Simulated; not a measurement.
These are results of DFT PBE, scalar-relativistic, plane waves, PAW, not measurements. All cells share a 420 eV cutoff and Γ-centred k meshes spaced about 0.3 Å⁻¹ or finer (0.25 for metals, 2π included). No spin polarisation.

Relaxed forms of SrAl2O5:

Cell 1.

```
Sr Al O
1.0
     3.51335    0.00000    0.00000
     0.00000   10.65754    0.00000
     0.00000    0.00000    5.90267
Sr Al O
2 4 10
Cartesian
  0.0000 5.3288 5.5599
  1.7567 0.0000 0.3428
  1.7567 6.8849 3.0195
  1.7567 3.7727 3.0195
  0.0000 1.5561 2.8831
  0.0000 9.1014 2.8831
  1.7567 6.0860 1.3220
  1.7567 4.5715 1.3220
  1.7567 5.3288 3.9235
  0.0000 7.3669 3.5998
  0.0000 3.2906 3.5998
  0.0000 0.7572 4.5807
  0.0000 9.9003 4.5807
  0.0000 0.0000 1.9792
  1.7567 2.0382 2.3028
  1.7567 8.6194 2.3028
```

Cell 2.

```
Sr Al O
1.0
    -2.22028    4.64645    2.47903
     2.22028   -4.64645    2.47903
     2.22028    4.64645   -2.47903
Sr Al O
1 2 5
Direct
  0.86359 0.86359 0.00000
  0.24022 0.92002 0.32019
  0.59983 0.92002 0.67981
  0.54872 0.04872 0.50000
  0.32932 0.87895 0.95336
  0.32932 0.37596 0.45037
  0.92558 0.87895 0.54963
  0.92558 0.37596 0.04664
```

Cell 3.

```
Sr Al O
1.0
     1.91382   -5.38554    0.00000
     1.91382    5.38554    0.00000
     0.00000    0.00000   10.52609
Sr Al O
2 4 10
Direct
  0.12785 0.87215 0.25000
  0.87215 0.12785 0.75000
  0.81189 0.18811 0.08136
  0.81189 0.18811 0.41864
  0.18811 0.81189 0.91864
  0.18811 0.81189 0.58136
  0.98232 0.01768 0.06814
  0.27847 0.72153 0.06653
  0.98232 0.01768 0.43186
  0.27847 0.72153 0.43347
  0.76834 0.23166 0.25000
  0.01768 0.98232 0.93186
  0.72153 0.27847 0.93347
  0.01768 0.98232 0.56814
  0.72153 0.27847 0.56653
  0.23166 0.76834 0.75000
```

Their energies and Kohn–Sham gaps, in order of energy:

| row | ΔE (meV/atom) | gap on mesh (eV) |
| --- | --- | --- |
| a | 0 | 3.57 |
| b | 117 | 2.76 |
| c | 215 | none |

Question: Which row belongs to which cell?

Answer: Row a is cell 1, row b is cell 3, row c is cell 2. Counting O atoms around Al and Sr (those within 1.25 times the shortest such distance or 1.15 times the sum of covalent radii, 1.27 where that leaves under three; a plus sign parts nearer from farther groups): cell 1 (Pmmn, 13.8 Å³/atom) has Sr 6+2, Al 5 and O–O pairs (shortest 1.51 Å, as in peroxide); cell 2 (Imm2, 12.8 Å³/atom) has Sr 6, Al 5; cell 3 (Cmcm, 13.6 Å³/atom) has Sr 6, Al 5 and O–O pairs (shortest 1.48 Å, as in peroxide).

Gaps are read on each cell's k mesh and can be smaller between its points; Kohn–Sham gaps at this level usually fall short of measured ones, and a small gap can close altogether. A magnetic state wasn't ruled out in cells without spin, among them Imm2. With atoms moved at random, cell 1 came back. Cell 2 and cell 3 had no clear such test and can be saddle points.

Wall times, where recorded: PBE single point (2 runs, 8 atoms), 15 to 18 s each on one thread; PBE cell relaxation (3 runs, 8 to 16 atoms), 45 s to 3.5 min each on one thread; PBE phonon run, 5 min on 3 threads. They ran on Intel Xeon 6975P-C (Granite Rapids). Launch command of the longest: `dft run input.yaml --threads 3 --pin off --max-ram 7680MiB --backend cpu --events-out ev --progress --plain --runs-dir out`. This isn't a like-for-like benchmark. The hosts were shared, and the program was a development build.
